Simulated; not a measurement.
Below is a relaxed structure of AlB2N3. The cell was found from a structure generator's guess, not taken from experiment.

These are results of DFT PBE, scalar-relativistic, plane waves, PAW, not measurements. Cutoff 420 eV, Γ-centred mesh, Gaussian smearing, no spin polarisation.

```
Al B N
1.0
     2.71219    0.00000    0.00000
    -1.35610    2.34883    0.00000
     0.00000    0.00000   26.94441
Al B N
2 4 6
Direct
  0.66667 0.33333 0.83891
  0.66667 0.33333 0.16109
  0.66667 0.33333 0.50000
  0.33333 0.66667 0.66619
  0.33333 0.66667 0.00000
  0.33333 0.66667 0.33381
  0.00000 0.00000 0.81923
  0.00000 0.00000 0.18077
  0.00000 0.00000 0.50000
  0.00000 0.00000 0.66611
  0.00000 0.00000 0.00000
  0.00000 0.00000 0.33389
```

Energies over the elements count from the elements' standard structures at the same level (N₂ as a molecule), with no fitted energy shifts.

(1) What space group does it have?

(2) How far does it lie from the elements in energy?

(3) Is it a metal?

Results:

(1) P-6m2 (No. 187). Conventional cell: a = 2.712 Å, c = 26.944 Å. Al is surrounded by 3 N at 1.65 Å; around B on a site of symmetry -6m2 lie 3 N at 1.57 Å; around B on a site of symmetry 3m lie 3 N at 1.57 Å; N on a site of symmetry 3m has 3 Al at 1.65 Å; 4 more sites not described.

(2) −0.48 eV/atom.

(3) There is no gap on the 18×18×2 mesh, but valence and conduction bands overlap by only 0.10 eV, so at this level it is a semimetal.

The last run used an 18×18×2 mesh (in the run's order of axes) for its 12-atom cell and Gaussian smearing of 0.10 eV. No dispersion correction is applied, so the spacing and binding between layers, chains or molecules are poorly described. The zero gap may come from the functional, which often closes small gaps, or the cell may be a true semimetal. A structure relaxed within its symmetry needn't be a true minimum. Another cell of AlB2N3 relaxed alike, in P-1, lies 0.58 eV/atom lower, so this cell isn't the stable form at this level.

Wall-clock times with 12 atoms in the input, where recorded: PBE single point, 3.4 s; PBE cell relaxation (4 runs), 1.7 to 13 min each. They ran on one thread of Arm Neoverse V1. Launch command: `dft run input.yaml --threads 1 --pin off --max-ram 2560MiB --backend cpu --events-out ev --progress --plain --runs-dir out`. This isn't a like-for-like benchmark. The hosts were shared, so the times are rough. The program was a development build.
